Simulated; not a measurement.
The cell of CsTbF₄ is invented: random cell by space group and Wyckoff sites (F-43m, No. 216). The dimensions are guesses.

```xyz
6
Lattice="0.0000 4.0768 4.0768 4.0768 0.0000 4.0768 4.0768 4.0768 0.0000" Properties=species:S:1:pos:R:3 pbc="T T T"
Cs    4.0768    4.0768    4.0768
Tb    2.0384    2.0384    2.0384
F     0.3704    0.3704    0.3704
F     3.7065    3.7065    0.3704
F     3.7065    0.3704    3.7065
F     0.3704    3.7065    3.7065
```

Level of theory: DFT PBE, scalar-relativistic, plane waves, PAW, and for the lanthanide a 4f-in-core norm-conserving potential. Cutoff 690 eV, Gaussian smearing, Γ-centred meshes. Cell and atoms relax first on a coarse mesh and then on a converged one. In between, the cell is made exact in the group found at 0.06 Å. The steps can't lower the symmetry of their start. No spin polarisation.

A guess keeps its type if space group and coordination stay and the shape of the cell changes little (axis ratios within about 15 %, angles within 6°); the volume may change.

Question: Does it keep its structure type, or change into something else?

Answer: It doesn't keep its type. The symmetry stays F-43m (No. 216). The volume per atom grows by 88.1 %, from 22.6 to 42.5 Å³. The shortest distance goes from 1.05 Å (F–F) to 2.05 Å (Tb–F). Counting neighbours within 15 % of an atom's shortest distance, the start has Cs 16, F 3, Tb 4 and the end Cs 16, F 1, Tb 4. In detail, at the end around Cs lie 12 F at 4.15 Å and 4 Tb at 4.36 Å; Tb is surrounded by 4 F at 2.05 Å and 4 Cs at 4.36 Å; around F lie 1 Tb at 2.05 Å, 3 F at 3.35 Å, 3 F at 3.77 Å and 3 Cs at 4.15 Å.

```cif
data_structure
_symmetry_space_group_name_H-M 'P 1'
_symmetry_Int_Tables_number 1
_cell_length_a 7.1170
_cell_length_b 7.1170
_cell_length_c 7.1170
_cell_angle_alpha 60.000
_cell_angle_beta 60.000
_cell_angle_gamma 60.000
_cell_volume 254.91
loop_
_atom_site_label
_atom_site_type_symbol
_atom_site_fract_x
_atom_site_fract_y
_atom_site_fract_z
_atom_site_occupancy
Cs1 Cs 0.50000 0.50000 0.50000 1
Tb1 Tb 0.25000 0.25000 0.25000 1
F1 F 0.60267 0.13244 0.13244 1
F2 F 0.13244 0.60267 0.13244 1
F3 F 0.13244 0.13244 0.60267 1
F4 F 0.13244 0.13244 0.13244 1
```

The zero of energy is the elements' standard structures at the same level (F₂ as a molecule); no fitted shifts are applied.

Question: At what energy does it end?

Answer: −3.207 eV/atom.

The last run used a 4×4×4 mesh for its 6-atom cell and Gaussian smearing of 0.02 eV. A structure relaxed within its symmetry needn't be a true minimum. Another cell of CsTbF4 relaxed alike, in Cmmm, lies 0.39 eV/atom lower, so this cell isn't the stable form at this level.

The lanthanide is trivalent by construction, without f bands, f moments or other valences. The reference runs of the other elements, and any phases without the lanthanide, used 420 eV, which shifts energies against them by under 10 meV/atom. The lanthanide's reference is the lowest of its hcp, dhcp and fcc cells.

Wall times with 6 atoms in the input, where recorded: PBE single point, 20 s; PBE cell relaxation (3 runs), 78 s to 4.3 min each. They ran on one thread of Intel Xeon at 2.5 GHz (Skylake/Cascade Lake). Launch command: `dft run input.yaml --threads 1 --pin off --max-ram 2560MiB --backend cpu --events-out ev --progress --plain --runs-dir out`. The times give a sense of scale, and aren't a controlled comparison. The hosts were shared, so the times are rough. The program was a development build.
